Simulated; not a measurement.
**Cd₅Se₂S₃: competing structures**

These are results of an electronic-structure code, DFT PBE, scalar-relativistic, plane waves, PAW, not measurements. Settings: cutoff 420 eV, Γ-centred meshes spaced at most about 0.3 Å⁻¹ (2π included), Gaussian smearing. No spin polarisation.

Formation energies are uncorrected and refer to the elements' standard structures at the same level.

Temperature and zero-point effects are left out. Only the structures computed here compete, so a lower one can exist. Kohn–Sham gaps at this level usually fall short of measured ones. The reference forms of S and Se are held partly by dispersion forces, which this level lacks.

Invented guesses were relaxed alike, and ends that match in structure were merged. ΔE counts from the first row. Coordination counts S or Se atoms around Cd (for each partner element, those within 1.25 times its shortest distance or 1.15 times the sum of covalent radii, where it is the nearest in units of that sum or under 1.3). The ends were matched against large subsets of the Crystallography Open Database and the Materials Project, so a missing match doesn't prove that a structure is unreported.

```tsv
#	reached from	type and space group	atoms	Å³/atom	coordination	ΔE (meV/atom)	gap on mesh (eV)	in databases
1	Se and S ordered on zinc blende sites	I-4m2 (No. 119)	10	27.4	Cd 4	0	0.74	no match
2	Se and S ordered on zinc blende sites	I-4m2 (No. 119)	10	27.5	Cd 4	1	0.76	no match
3	Se and S ordered on zinc blende sites	R3m (No. 160)	10	27.5	Cd 4	3	0.58	no match
```

The first two are tied within the noise. The first: Space group I-4m2 (No. 119), tetragonal, a = 4.268 Å, c = 30.124 Å. Around Cd on a site of symmetry 2mm lie 2 S at 2.58 Å and 2 Se at 2.67 Å; Cd on a site of symmetry -4m2 is surrounded by 4 Se at 2.67 Å; Cd on a second site of symmetry 2mm is surrounded by 4 S at 2.58 Å; Se has 4 Cd at 2.67 Å; S on a site of symmetry 2mm is surrounded by 4 Cd at 2.58 Å; 1 more site not described. Its energy over the elements is −0.644 eV/atom. A negative formation energy is needed for stability but isn't enough: competing phases decide. An observed structure of this formula, if there is one, may be missing.

```cif
data_structure
_symmetry_space_group_name_H-M 'P 1'
_symmetry_Int_Tables_number 1
_cell_length_a 15.3615
_cell_length_b 15.3615
_cell_length_c 15.3615
_cell_angle_alpha 164.030
_cell_angle_beta 164.030
_cell_angle_gamma 22.659
_cell_volume 274.34
loop_
_atom_site_label
_atom_site_type_symbol
_atom_site_fract_x
_atom_site_fract_y
_atom_site_fract_z
_atom_site_occupancy
Cd1 Cd 0.89393 0.89393 0.00000 1
Cd2 Cd 0.50000 0.50000 0.00000 1
Cd3 Cd 0.10607 0.10607 0.00000 1
Cd4 Cd 0.70212 0.70212 0.00000 1
Cd5 Cd 0.29788 0.29788 0.00000 1
Se1 Se 0.55303 0.05303 0.50000 1
Se2 Se 0.94697 0.44697 0.50000 1
S1 S 0.15415 0.65415 0.50000 1
S2 S 0.75000 0.25000 0.50000 1
S3 S 0.34585 0.84585 0.50000 1
```

The second: Space group I-4m2 (No. 119), tetragonal, a = 4.268 Å, c = 30.146 Å. Around Cd on a site of symmetry 2mm lie 2 S at 2.58 Å and 2 Se at 2.67 Å; Cd on a second site of symmetry 2mm is surrounded by 2 S at 2.58 Å and 2 Se at 2.66 Å; Se is surrounded by 4 Cd at 2.66–2.67 Å; around S on a site of symmetry -4m2 lie 4 Cd at 2.58 Å; 2 more sites not described. Counting S or Se atoms around Cd, the first and the second both have Cd 4. Shaken at random and relaxed again, row 2 came back. Cells without such a test can be saddle points.

Space group I-4m2 (No. 119). a = 4.268 Å, b = 4.268 Å, c = 30.146 Å, α = 90.00°, β = 90.00°, γ = 90.00°
```tsv
atom	site	symmetry	x	y	z
Cd	4e	2mm.	0.5000	0.5000	0.0960
Cd	4e	2mm.	0.0000	0.0000	0.2019
Cd	2a	-4m2	0.0000	0.0000	0.0000
Se	4f	2mm.	0.0000	0.5000	0.3511
S	2d	-4m2	0.5000	0.0000	0.2500
S	4f	2mm.	0.5000	0.0000	0.4521
```
